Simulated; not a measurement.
**Which functional gives which lattice for Gd2TeO2?**

Starting cell:

```cif
data_structure
_symmetry_space_group_name_H-M 'P 1'
_symmetry_Int_Tables_number 1
_cell_length_a 6.8746
_cell_length_b 6.8746
_cell_length_c 6.8746
_cell_angle_alpha 146.540
_cell_angle_beta 146.540
_cell_angle_gamma 48.045
_cell_volume 98.36
loop_
_atom_site_label
_atom_site_type_symbol
_atom_site_fract_x
_atom_site_fract_y
_atom_site_fract_z
_atom_site_occupancy
Gd1 Gd 0.34003 0.34003 0.00000 1
Gd2 Gd 0.65997 0.65997 0.00000 1
O1 O 0.75000 0.25000 0.50000 1
O2 O 0.25000 0.75000 0.50000 1
Te1 Te 0.00000 0.00000 0.00000 1
```

Plane waves and PAW, scalar-relativistic (no spin–orbit coupling), 8×8×8 k-mesh. Spin-polarised, started with parallel moments of up to 7.5 μB. In the setting of the table the starting cell (space group I4/mmm) has 6.875 × 6.875 × 6.875 Å, angles 146.5 / 146.5 / 48.0°. Each functional was followed to zero pressure with shape and atoms relaxed, then fitted over four more volumes within ±4 % of it.

Q: Order the functionals by equilibrium volume, smallest first.
A. revPBE + D3(BJ) +U (Gd: 6.0 eV)
B. rPW86-PBE + rVV10 +U (Gd: 6.0 eV)
C. r2SCAN + rVV10 +U (Gd: 4.0 eV)

A: A (19.34 Å³/atom), C (19.63 Å³/atom), B (20.40 Å³/atom).

Q: What are the cells and stiffnesses?

A: 
| functional | V0 (Å³/atom) | cell | B0 (GPa) | B′ from the pressures | gap on the mesh | largest moment in an atom's sphere (μB) | cutoff (eV) |
| --- | --- | --- | --- | --- | --- | --- | --- |
| revPBE + D3(BJ) +U (Gd: 6.0 eV) | 19.34 | 6.816 × 6.816 × 6.816 Å, angles 146.4 / 146.4 / 48.3° | 81 | 4.2 | 1.18 eV | 6.85, parallel | 420 |
| rPW86-PBE + rVV10 +U (Gd: 6.0 eV) | 20.40 | 6.959 × 6.959 × 6.959 Å, angles 146.6 / 146.6 / 48.0° | 77 | 4.3 | 1.07 eV | 6.85, parallel | 420 |
| r2SCAN + rVV10 +U (Gd: 4.0 eV) | 19.63 | 6.869 × 6.869 × 6.869 Å, angles 146.5 / 146.5 / 48.1° | 85 | 4.2 | 1.39 eV | 6.88, parallel | 500 |

The volumes span 5.5 %, from revPBE + D3(BJ) +U (Gd: 6.0 eV) to rPW86-PBE + rVV10 +U (Gd: 6.0 eV). The stiffness doesn't follow the volume steadily: stiffest r2SCAN + rVV10 +U (Gd: 4.0 eV) (85 GPa at 19.63 Å³/atom), softest rPW86-PBE + rVV10 +U (Gd: 6.0 eV) (77 GPa at 20.40 Å³/atom), yet r2SCAN + rVV10 +U (Gd: 4.0 eV) is stiffer than revPBE + D3(BJ) +U (Gd: 6.0 eV) in a larger cell (85 against 81 GPa).

Caveats: gaps at these levels are rough, and mostly too small; not tested for a lower state; only parallel moments were run, and the real order may differ; state of the open shells carried from another run; the cell was built on a prototype listed for this compound, which may not be its ambient form.

Points behind the fit for rPW86-PBE + rVV10 +U (Gd: 6.0 eV):

| V (Å³/atom) | E − Emin (meV/atom) | P (GPa) |
| --- | --- | --- |
| 19.577 | 8.50 | 3.44 |
| 19.985 | 2.08 | 1.63 |
| 20.393 | 0.00 | 0.00 |
| 20.801 | 1.87 | -1.46 |
| 21.209 | 7.27 | -2.78 |

All three functionals describe the same kind of solid, a gapped compound of trivalent gadolinium with a half-filled f shell, and differ mainly in how tightly they bind it. The cell angles barely change while the edges do, so the larger volume with rPW86-PBE + rVV10 is a nearly uniform expansion rather than an opening between layers. That fits the bonding: oxide-centred Gd–O slabs are held to the telluride sheets by ionic Gd–Te contacts, not across a van der Waals gap. The spread probably reflects the balance of exchange repulsion and dispersion attraction, which these combinations don't separate.

The gap follows the order of stiffness, not that of volume, so cell size alone cannot explain it. Its edges are expected to be mainly Te p and Gd d in character, with the f shell largely a spectator to bonding, which would explain why the local moment hardly responds to the functional. Agreement with the starting cell, closest for r2SCAN + rVV10, doesn't by itself establish accuracy against experiment.

Time and hardware: 21 of the runs behind this (inputs of 5 atoms) took 7.8 s to 2.4 min of wall time each (median 70 s), on 8 threads of Intel Xeon at 2.5 GHz (Skylake/Cascade Lake). For example: PBE+U single point (2 runs), 7.8 to 11 s each; PBE+U fixed-volume relaxation, 73 s. Launch command: `dft run input.yaml --threads 8 --pin off --max-ram 12288MiB --backend cpu --events-out ev --progress --plain --runs-dir out`. The times give a sense of scale, and aren't a controlled comparison. The hosts were shared, so the times are rough. The program was a development build.
